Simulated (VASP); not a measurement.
**Al2GaN3: relaxation of cell and atoms with PBE**

Al2GaN3:

```
Al Ga N
1.0
     4.60757    0.00000    0.00000
    -2.30379    3.99028    0.00000
     0.00000    0.00000    5.40492
Al Ga N
2 1 3
Direct
  0.33333 0.66667 0.00000
  0.66667 0.33333 0.00000
  0.00000 0.00000 0.50000
  0.33333 0.66667 0.50000
  0.66667 0.33333 0.50000
  0.00000 0.00000 0.00000
```

The cell was built by a generator and needn't be a form met in nature.

```
Program                : VASP 6.6.1
Task                   : relaxation of cell and atoms
Functional             : PBE
Potentials or basis    : VASP PAW PBE potentials, release 64 (Al, Ga_d, N)
Cutoff                 : 520 eV
k mesh                 : 4 × 4 × 3
Occupations            : gaussian, width 0.15 eV
Spin                   : no spin polarisation
Further INCAR settings : PREC = Normal; ALGO = Fast; EDIFF = 0.0001; IBRION = 2; EDIFFG = -0.08; NSW = 24; ISIF = 3
```

```json
{"Relaxed volume": "13.46 Å³/atom", "Relaxed cell": "a = 5.178 Å, b = 5.178 Å, c = 3.478 Å, α = 90.00°, β = 90.00°, γ = 120.00°", "Space group after relaxing (to 0.05 Å)": "P6/mmm (No. 191)", "Energy gained by relaxing": "1170.3 meV/atom", "Ionic steps": "17", "Pressure after relaxing": "0.2 GPa", "Band gap on the k mesh": "none (metal or under the smearing width)"}
```

Stress tensor (GPa, compression positive):
```
 0.67  0.00  0.00
 0.00  0.67  0.00
 0.00  0.00 -0.66
```

Step by step:
```
step  energy change (eV)  largest force (eV/Å)  pressure (GPa)  volume (Å³)
   1              0.0000                0.0000          -22.00        99.37
   2             -3.5766                0.0000           -7.11        70.08
   3             -3.8465                0.0000           -1.05        65.14
   4             -3.6235                0.0000           22.58        55.96
   5             -3.8952                0.0000            2.32        62.97
   6             -5.1833                0.0000           29.64        54.80
   7             -5.2263                0.0000           24.77        55.71
   8             -6.4872                0.0000           11.27        64.16
   9             -6.6039                0.0000           11.24        66.85
  10             -6.6774                0.0000           16.48        72.11
  11             -5.4197                0.0000          -19.56        97.18
  12             -6.9925                0.0000           -1.43        78.84
  13             -6.9938                0.0000            0.88        78.18
  14             -6.9941                0.0000           -0.15        78.37
  15             -7.0169                0.0000           -0.23        80.12
  16             -7.0187                0.0000            0.26        80.34
  17             -7.0217                0.0000            0.23        80.77
```

Final structure:
```
Al Ga N
1.0
     5.17830    0.00000    0.00000
    -2.58915    4.48454    0.00000
     0.00000    0.00000    3.47826
Al Ga N
2 1 3
Direct
  0.33333 0.66667 0.00000
  0.66667 0.33333 0.00000
  0.00000 0.00000 0.50000
  0.33333 0.66667 0.50000
  0.66667 0.33333 0.50000
  0.00000 0.00000 0.00000
```

Levels at points of the mesh, in eV from the Fermi level:
| k point | band 15 | band 16 | band 17 | band 18 | band 19 | band 20 |
| --- | --- | --- | --- | --- | --- | --- |
| (0.00, 0.00, 0.00) | -3.31 | -1.05 | -0.12 | -0.12 | 1.20 | 4.83 |
| (0.50, 0.00, 0.00) | -1.54 | -0.87 | -0.62 | 1.16 | 1.81 | 2.41 |

It took 99 s on 2 MPI ranks on Intel(R) Xeon(R) Platinum 8259CL CPU @ 2.50GHz (Skylake/Cascade Lake) (shared host), peak memory 0.16 GiB a rank.

Caveat: the k mesh is coarse (spacing up to 0.39 Å⁻¹), so the values aren't converged; the volume moved by over 15 % at a fixed basis, so the end points are rough; the relaxation stopped at a loose force limit of 0.08 eV/Å, so its end isn't a converged minimum.
